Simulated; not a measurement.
The system is GdTe.

```
CELL_PARAMETERS angstrom
0.00000 3.12858 3.12858
3.12858 0.00000 3.12858
3.12858 3.12858 0.00000
ATOMIC_POSITIONS crystal
Gd 0.50000 0.50000 0.50000
Te 0.00000 0.00000 0.00000
```

The cell comes from a database or a generator and needn't be the stable form of this composition.

Program: an electronic-structure code. Alike in all runs: task single point; potentials or basis built-in PAW; spin collinear, ferromagnetic start; cell as given; k mesh 5 × 5 × 5; cutoff (eV) 420; smearing gaussian 0.05 eV.

Question: Order these runs on this cell by their pressure, lowest first.
A. level PBEsol
B. level PBEsol; fixed moment (μB) 3
C. level PBEsol+U; U Gd f U = 4 eV; fixed moment (μB) 2; hubbard projectors ortho-atomic (the default); double counting fll (the default)

Answer: A (-3.0 GPa), B (-0.5 GPa), C (1.6 GPa).

Caveats: a cell with one magnetic atom can't hold antiferromagnetic order, which such compounds often take; the PAW data sets come from PBE, with cores solved anew for the run's functional, which leaves a small shift of forces and pressure; the total moment is fixed, so each spin has its own Fermi level (some runs); the thresholds are loose for stress (some runs); the magnetic or orbital state may not be the lowest (some runs).

Wall-clock times with 2 atoms in the input: PBEsol single point (2 runs), 2.1 to 51 s each; PBEsol+U single point, 66 s. They ran on 2 threads of Arm Neoverse V1. The times give a sense of scale, and aren't a controlled comparison. The hosts were shared, and the program was a development build.
